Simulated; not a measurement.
YbN, relaxed from a WC-type start to space group Amm2 (read at 0.02 Å)

Level of theory: DFT, PBE+U (U_eff = 6 eV on Yb 4f), scalar-relativistic, collinear spin; plane waves to 420 eV with PAW datasets, 10×10×10 k-mesh, Gaussian smearing of 0.05 eV. The datasets are the program's generated set soft_2.

Space group Amm2 (No. 38). a = 2.993 Å, b = 3.283 Å, c = 5.723 Å, α = 90.00°, β = 90.00°, γ = 90.00°
```json
{"atom": "Yb", "site": "2a", "symmetry": "mm2", "x": "0.0000", "y": "0.5000", "z": "0.4983"}
{"atom": "N", "site": "2b", "symmetry": "mm2", "x": "0.5000", "y": "0.5000", "z": "0.1683"}
```

This is a trial structure; measured cells of the compound in the Crystallography Open Database are in space group Fm-3m (rock salt).

The cell is relaxed to zero pressure at this level.

The run used a cell of 2 atoms; the mesh refers to it.

```
Volume                                       : 14.06 Å³/atom
Magnetic state                               : ferromagnetic
Site spin moments                            : Yb 0.94 μB
Spin moment of the cell                      : 0.99 μB
f electrons (orthogonalised atomic orbitals) : Yb 13.07
Bulk modulus (Birch–Murnaghan)               : 145 GPa
Pressure derivative B0′                      : 4.9
```

(1) Estimate the band gap at this level of theory (PBE+U).

(2) Fill in the Bader charges (PBE+U).

Answers:

(1) zero (metallic).

(2) Yb 1.78; N -1.78 e.

Bader charges against formal ones: Yb +1.78 (+3), N −1.78 (−3). The cations give up 59 % of the formal charge; Bader charges stay under formal ones because the anions' density reaches into the cations' basins, the more so the higher the formal charge and the softer the anion.

Formal charges Yb³⁺, N³⁻ leave Yb³⁺ with an open 4f¹³ shell. The run still finds no gap: within 0.1 eV of the Fermi level the projected states are 94 % Yb 4f.

With a Hubbard U or exact exchange the result depends on the state in which the open shell ends, and a lower one can't be excluded. These numbers lack spin–orbit coupling. Site moments are of spin, integrated over atomic spheres. The moments were started parallel, and the real magnetic order may be another.

Timing: 8 of the runs behind this (inputs of 2 atoms) took 49 s to 2 min of wall time each (median 86 s), on 2 threads of Arm Neoverse V2. Launch command: `dft run input.yaml --threads 2 --pin off --max-ram 2662MiB --backend cpu --events-out ev --progress --plain --runs-dir out`. The hosts were shared with other jobs. The program was a development build.
